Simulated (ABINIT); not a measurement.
The system is VSe.

```
CELL_PARAMETERS angstrom
3.31951 0.00000 0.00000
0.00000 3.31951 0.00000
0.00000 0.00000 3.31951
ATOMIC_POSITIONS crystal
V 0.00000 0.00000 0.00000
Se 0.50000 0.50000 0.50000
```

The cell comes from a database or a generator and needn't be the stable form of this composition.

Base run:

| Item | Value |
| --- | --- |
| Program | ABINIT 10.8.3 (patched build) |
| Functional | PBE |
| Potentials or basis | JTH PAW PBE v2.0 |
| Cutoff | 408 eV |
| k mesh | 6 × 6 × 6 |
| Occupations | gaussian, width 0.05 eV |
| Spin | collinear spin, ferromagnetic start |
| Starting moments | [3.0, 0.0] μB |
| Hubbard terms | V d U = 8 eV |

Its results: band gap on the k mesh none (metal or under the smearing width); pressure 4.6 GPa; net moment 2.92 μB per cell; site moments V +2.66; Se -0.19 μB.

Q: The run is repeated on the same cell with these changes: functional from PBE to PBEsol. What comes out?

A: Band gap on the k mesh none (metal or under the smearing width); pressure 0.4 GPa; net moment 2.92 μB per cell; site moments V +2.65; Se -0.19 μB.

PBEsol binds more tightly than PBE, so the same cell stands under less pressure.

Caveats: the PAW data sets were made with another functional, which shifts forces and pressure a little (some runs).

Wall time of the runs with 2 atoms in the input: PBE+U single point, 14 s; PBEsol+U single point, 21 s. They ran on one thread of Intel Xeon 6975P-C (Granite Rapids). Launch command: `abinit run.abi > log 2>&1`. Each time covers all that its run computed. The hosts were shared with other jobs.
